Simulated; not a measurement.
Input

```yaml
crystal:
  lattice:
    - [-1.6533592789, 1.6533592789, 1.6533592789]
    - [1.6533592789, -1.6533592789, 1.6533592789]
    - [1.6533592789, 1.6533592789, -1.6533592789]
  atoms:
    - { symbol: Ta, position: [0.0, 0.0, 0.0] }
hamiltonian:
  xc: r2scan
  pseudopotentials:
    kind: paw
    paw:
      Ta: "pseudopotentials/Ta.paw"
basis:
  ecutwfc: 500
  fft_grid_basis: typed
kpoints:
  mp_grid: { grid: [13, 13, 13], shift: [0, 0, 0] }
magnetization:
  spin_polarized: false
scf:
  occupations: { method: cold, width: 0.03 }
  lower_state_search: "off"
output:
  stress: true
```

Terminal output

```
Engine: dft, aarch64-unknown-linux-gnu
Pseudopotentials: kind: paw
Pseudopotential: Ta, paw, valence charge 13, recommended cutoff 500 eV (meta_gga) 
Functional definition: r2SCAN
  parameter k0 = 0.174
  parameter k1 = 0.065
  parameter a1 = 4.9479
  exchange = r2scan_x(k0 = k0, k1 = k1, a1 = a1)
  correlation = r2scan_c
Crystal: 1 atoms, lattice volume = 18.078 Å³
Basis set: ecut = 500 eV, 459 PW (Γ), exchange–correlation on 96×96×96 points (64 copies of the dense FFT grid, shifted against one another)
Bands: 11, of which v1, the nominal top of the filled ones, is band 7 counted from 1 (6 counted from 0)
Symmetry: 48 space group operations
Space group: Im-3m (ITA 229), of the structure as read, at distance tolerance 2.6e-5 Å
k-points: 84 of 2197
Non-local potential: Ta, projectors of the file, l = 0: 3, l = 1: 2, l = 2: 2, l = 3: 1
PAW form: soft (Blöchl's): semilocal exchange-correlation on the pseudo side does not see the compensation charge
PAW frozen core: Ta, regenerated for the run's functional (the file was generated under x = pbe(κ = 0.804, μ = 0.2195149727645171), c = pbe(β = 0.06672455060314922))
PAW one-centre angular grid: Ta, 590 points (default); XC on 160 Gauss nodes
Initial density: superposition of atomic densities (neutral atoms: chi_scale 0, normalization atom), corrected by the library's trained network
Initial wavefunctions: pseudopotential atomic-orbital guess
Functional: x = r2scan, c = r2scan; τ floored in thin density (d = 2e-4 eV/Å³)
SCF iter   1: F=—  HF=-9944.302528 eV  |F-HF|=—  |Δ(HF+E_count)|=         —  Δρ=6.11e-3  dr2=1.61e-3  dr2_τ=1.54e-2  ethr=1.77e-3  ⟨swp⟩=6.0  Hψ=5499  notcnv=0
SCF iter   2: F=—  HF=-9944.320109 eV  |F-HF|=—  |Δ(HF+E_count)|=   1.76e-2  S|Δr|=    0.00e0  Δρ=3.53e-3  dr2=6.06e-4  dr2_τ=2.39e-4  ethr=1.24e-5  ⟨swp⟩=2.0  Hψ=2402  notcnv=0  defer=37
SCF iter   3: F=—  HF=-9944.320863 eV  |F-HF|=—  |Δ(HF+E_count)|=   7.55e-4  S|Δr|=    0.00e0  Δρ=3.39e-4  dr2=1.16e-5  dr2_τ=1.46e-5  ethr=4.66e-6  ⟨swp⟩=2.0  Hψ=1628  notcnv=0  defer=37
SCF iter   4: F=—  HF=-9944.320869 eV  |F-HF|=—  |Δ(HF+E_count)|=   5.91e-6  S|Δr|=    0.00e0  Δρ=1.34e-4  dr2=1.26e-6  dr2_τ=7.00e-7  ethr=8.94e-8  ⟨swp⟩=2.7  Hψ=1340  notcnv=0  defer=37
SCF iter   5: F=—  HF=-9944.320870 eV  |F-HF|=—  |Δ(HF+E_count)|=   5.34e-7  S|Δr|=    0.00e0  Δρ=5.59e-5  dr2=2.34e-7  dr2_τ=8.36e-8  ethr=9.66e-9  ⟨swp⟩=1.1  Hψ=901  notcnv=0  defer=37
SCF iter   6: F=-9944.320870 eV  HF=-9944.320870 eV  |F-HF|=1.54e-8  |Δ(HF+E_count)|=   1.43e-7  S|Δr|=    0.00e0  Δρ=1.51e-5  dr2=1.60e-8  dr2_τ=6.49e-9  ethr=7.69e-10  ⟨swp⟩=4.2  Hψ=2808  notcnv=0
SCF 1 converged in 6 iterations: F = -9944.320870 eV  dr2 = 1.60e-8
SCF converged after 6 iterations
Stability not checked: this state was not tested for a lower state beside it, because cold or Methfessel-Paxton smearing, or corrected tetrahedra, fill the levels in a way that the test cannot read (fill_not_monotonic; see scf.lower_state_search)
Free energy (F): -9944.320870 eV
Harris-Foulkes:  -9944.320870 eV  (|F-HF|=1.54e-8)
Internal energy: -9944.320686 eV  (E = F + TS)
E sigma→0 (E₀):  -9944.320808 eV
Entropy (-TS):   -0.000184 eV (-0.184 meV/atom)
Fermi energy:    18.387875 eV
--- Per-component energies (eV) ---
  E_band       = -117.518095
  E_kinetic    = 366.877885
  E_local      = -549.728272  (includes V_loc(G=0)·N_el)
  E_nonlocal   = 14.960936
  E_hartree    = 190.825707
  E_xc         = -204.385557
  E_vxc        = -222.027149  (∫ρ·V_xc dr)
  E_paw        = -8422.989962  (= ΣΔE_a)
  E_vpaw       = -120.470028  (= ΣTr[D̂ρ^β])
  E_aug_tail   = 0.000086  (compensation charges beyond the density's cutoff)
  E_vtau       = 11.217116  (kinetic-family band-sum trace: ∫τ·v_τ [+ j·A + Jᵃ·Aᵃ] dr)
  E_ewald      = -1339.125227
  E_core_change = -0.756280  (= ΣΔE_core)
  E_smearing   = -0.000184  (= −TS)
  E_closure    = -0.000000  (closes the sum)
  Σ components = -9944.320870   (vs F -9944.320870, Δ=0.00e0)
--- Stress (GPa, compression-positive) ---
       -0.045930      -0.000000       0.000000
       -0.000000      -0.045930      -0.000000
        0.000000       0.000000      -0.045930
  P = ⅓ Tr σ = -0.0459 GPa (-0.459 kbar)
```

Launched by

```sh
dft run input.yaml --threads 2 --pin off --max-ram 5120MiB --backend cpu --events-out ev --progress --plain --runs-dir out
```

On 2 threads of Arm Neoverse N1 (shared host) this took about 2.2 s of wall time and 4.1 s of CPU time, with 0.33 GiB at the peak.
